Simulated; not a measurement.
# KLaSe₂ (NaFeO2-type structure)

Method: PBEsol, scalar-relativistic; no spin polarisation; PAW, 420 eV, Γ-centred 8×8×8 mesh, 0.05 eV Gaussian smearing; PAW files: the program's generated set soft_2.

```
CELL_PARAMETERS angstrom
2.19272 1.26597 7.51780
-2.19272 1.26597 7.51780
0.00000 -2.53193 7.51780
ATOMIC_POSITIONS crystal
K 0.50000 0.50000 0.50000
La 0.00000 0.00000 0.00000
Se 0.26226 0.26226 0.26226
Se 0.73774 0.73774 0.73774
```

This is a trial structure made by placing the elements on a prototype's sites, so it needn't be the stable form.

The cell is relaxed to zero pressure at this level.

Path: Γ–T–H2 | H0–L–Γ–S0 | S2–F–Γ, with Γ = (0.000, 0.000, 0.000), T = (0.500, 0.500, 0.500), H2 = (0.814, 0.186, 0.500), H0 = (0.500, -0.186, 0.186), L = (0.500, 0.000, 0.000), S0 = (0.343, -0.343, 0.000), S2 = (0.657, 0.000, 0.343), F = (0.500, 0.000, 0.500) in reciprocal vectors of the calculation's cell.

Problem. Is it a metal or an insulator, and if it has a gap, where are the band edges on this path?

Solution. An insulator with a gap of 2.18 eV on the path, the valence band topping at Γ and the conduction band bottoming at F; the smallest direct gap is 2.51 eV.

Bands as a text map, energy in eV from the Fermi level (dashes), each leg drawn with the same width:
```
  1.75 |         *******   ***    ***     *    ****        **  
  1.50 |                      ****                 *      *    
  1.25 |                                            *** **     
  1.00 |                                               *       
  0.75 |                                                       
  0.50 |                                                       
  0.25 |                                                       
  0.00 |-------------------------------------------------------
 -0.25 |                                                       
 -0.50 |                                                       
 -0.75 |                                                       
 -1.00 |***                           ***                     *
 -1.25 |** *********               *********               ****
 -1.50 |  **     ** ****     ******* *   ** ** *************   
 -1.75 |    *    ***    **********         *  *     *       *  
 -2.00 |     ** *  **********    *  *     **********    *      
 -2.25 |       *    **    **********              **********   
 -2.50 |************  ****   ** *  ******************** *** ***
 -2.75 |        * * *********    **       **  ***         **   
 -3.00 |      ********    **      **      * **   *        **   
 -3.25 |    **              ******  *    *        **     *  *  
 -3.50 |****                         ****           *****    **
 -3.75 |                                                       
 -4.00 |                                                       
 -4.25 |                                                       
 -4.50 |                                                       
 -4.75 |                                                       
 -5.00 |                                                       
        Γ      T      HH       L       Γ       SS      F      Γ
```

Formal charges K⁺, La³⁺, Se²⁻ balance and leave closed shells on every ion, so a band insulator is expected, and the gap is 2.18 eV.

Within 0.6 eV of the edges the projected states are 89 % Se 4p at the top of the valence band and 70 % La 5d at the bottom of the conduction band. Crossing the gap moves an electron from the anion's filled p shell to the metal's empty orbitals, as in polar semiconductors.

Semilocal functionals underestimate band gaps, commonly by a third or more. For elements this heavy, spin–orbit coupling would shift levels and gaps; it isn't included here.

Cost: the PBEsol single point behind this (4 atoms in its input) took 26 s of wall time on 4 threads (processor not recorded). The program was a development build.
